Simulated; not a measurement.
Phonon spectrum of Al3InAs4

Method: DFT PBE, scalar-relativistic, plane waves, PAW. Settings: 420 eV plane-wave cutoff, Γ-centred 8×8×4 mesh, fixed occupations. No spin polarisation. Phonons by linear response, acoustic sum rule imposed.

Relaxed structure:
```
CELL_PARAMETERS angstrom
4.12505 0.00000 0.00000
0.00000 4.12505 0.00000
0.00000 0.00000 11.69439
ATOMIC_POSITIONS crystal
Al 0.00000 0.00000 0.74083
Al 0.50000 0.50000 0.50000
Al 0.00000 0.00000 0.25917
In 0.50000 0.50000 0.00000
As 0.50000 0.00000 0.62038
As 0.00000 0.50000 0.37962
As 0.50000 0.00000 0.14073
As 0.00000 0.50000 0.85927
```

The cell was found from a structure generator's guess, not taken from experiment. The q mesh is coarse, so values between its points are rough.

Force constants from linear response on a 2×2×1 q mesh.

(1) Is the structure dynamically stable on this mesh?

(2) Give the frequencies (cm⁻¹; i marks imaginary ones) at the irreducible q points, in fractions of the reciprocal vectors, the Γ row without the LO field.

Results:

(1) Yes, on this mesh: no mode is imaginary. Between the mesh points the interpolation dips to 16i cm⁻¹.

(2)
```tsv
q	star	frequencies
0.000 0.000 0.000	1	0 0 0 57 57 78 78 93 93 120 138 200 207 207 221 309 309 319 319 335 335 342 364 365
0.000 -0.500 0.000	2	46 56 65 68 83 84 105 108 156 161 192 197 207 208 223 313 318 320 322 328 328 331 338 343
-0.500 -0.500 0.000	1	55 74 74 100 114 118 118 121 180 185 197 197 201 202 227 300 303 305 307 307 317 317 354 354
```

The PBE phonon run behind this took 17 min of wall time on 4 threads of Intel Xeon Platinum 8375C (Ice Lake), with a peak memory of 5.2 GiB. Launch command: `dft run input.yaml --threads 4 --pin off --max-ram 8192MiB --backend cpu --events-out ev --progress --plain --runs-dir out`. The host was shared, and the program was a development build.
